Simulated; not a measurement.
## Ta₂SiOF₂: competing structures

Theory: DFT PBE, scalar-relativistic, plane waves, PAW. Settings: cutoff 420 eV, Γ-centred meshes spaced at most about 0.3 Å⁻¹, and about 0.25 Å⁻¹ or finer for metals (2π included), Gaussian smearing. Spin is collinear in cells that carry moments; the others ran without spin or lost their moments.

The zero of energy is the elements' standard structures at the same level (F₂, O₂ as molecules); no fitted shifts are applied.

Temperature and zero-point effects are left out. The comparison covers the computed candidates alone. No dispersion correction is applied, so the spacing and binding between layers, chains or molecules are poorly described (P3m1, P4mm), and this can change margins and order among such cells. Spin–orbit coupling, which can matter for Ta, is left out. Another magnetic order may lie lower.

Invented guesses were relaxed alike, and ends that match in structure, energy and magnetic state were merged. ΔE counts from the first row. Coordination counts F or O atoms around Si and Ta (for each partner element, those within 1.25 times its shortest distance or 1.15 times the sum of covalent radii, where it is the nearest in units of that sum or under 1.3; a plus sign parts groups by distance over the sum of covalent radii; the shortest distance is added where it exceeds 1.18 times the sum of covalent radii). The ends were matched against large subsets of the Crystallography Open Database and the Materials Project, so a missing match doesn't prove that a structure is unreported.

```tsv
#	reached from	type and space group	atoms	Å³/atom	coordination	ΔE (meV/atom)	gap on mesh (eV)	moments	in databases
1	Nb2CuCS2 type (P3m1)	P3m1 (No. 156)	6	16.7	Ta 3, Si 3 from 2.2 Å	0	0.00	none	no match
2	Nd2FeSi2Ru type (P-4m2), changed on relaxing	P4/mmm (No. 123)	6	15.5	Ta 4, Si 8 from 3.1 Å	108	0.00	none	no match
3	LaGdCl2O2 type (P4mm)	P4mm (No. 99)	6	16.6	Ta 2+2, Si 1	157	0.00	none	no match
4	SrEuP2Pt2 type (P-3m1)	P-3m1 (No. 164)	6	12.5	Ta 3+3, Si 6 from 2.8 Å	541	0.00	none	no match
5	CeAlCu2Ni2 type (Cmmm)	Cmmm (No. 65)	6	15.0	Ta 4, Si 4 from 2.8 Å	1355	0.00	parallel, 0.2 μB	no match
```

The lowest: Space group P3m1 (No. 156), trigonal, a = 2.966 Å, c = 13.187 Å. Ta on its first site is surrounded by 3 O at 2.05 Å and 9 Ta at 2.95–2.97 Å; Ta on its second site is surrounded by 3 F at 2.25 Å and 9 Ta at 2.95–2.97 Å; Si is surrounded by 3 F at 2.21 Å; O has 3 Ta at 2.05 Å; F on its first site has 3 Ta at 2.25 Å; 1 more site not described. Its energy over the elements is −1.38 eV/atom. It lies below the elements, which doesn't yet make it stable against other compounds or structures. An observed structure of this formula, if there is one, may be missing.

Space group P3m1 (No. 156). a = 2.966 Å, b = 2.966 Å, c = 13.187 Å, α = 90.00°, β = 90.00°, γ = 120.00°
```tsv
atom	site	symmetry	x	y	z
Ta	1a	3m.	0.0000	0.0000	0.0092
Ta	1b	3m.	0.3333	0.6667	0.8268
Si	1a	3m.	0.0000	0.0000	0.4495
O	1c	3m.	0.6667	0.3333	0.0942
F	1a	3m.	0.0000	0.0000	0.7160
F	1b	3m.	0.3333	0.6667	0.3442
```

The second: Space group P4/mmm (No. 123), tetragonal, a = 4.737 Å, c = 4.140 Å. Around Ta lie 2 F at 2.07 Å, 2 O at 2.37 Å and 2 Si at 2.37 Å; Si has 4 Ta at 2.37 Å; O is surrounded by 4 Ta at 2.37 Å; F is surrounded by 2 Ta at 2.07 Å. The shortest distance is 2.05 Å (Ta–O) in the first and 2.07 Å (Ta–F) in the second. Cells relaxed within their symmetry can be saddle points.

```
CELL_PARAMETERS angstrom
4.73728 0.00000 0.00000
0.00000 4.73728 0.00000
0.00000 0.00000 4.14008
ATOMIC_POSITIONS crystal
Ta 0.50000 0.00000 0.00000
Ta 0.00000 0.50000 0.00000
Si 0.50000 0.50000 0.00000
O 0.00000 0.00000 0.00000
F 0.50000 0.00000 0.50000
F 0.00000 0.50000 0.50000
```

Some structure types and database cells were kept out of the candidates from the start, so a known form may be missing.
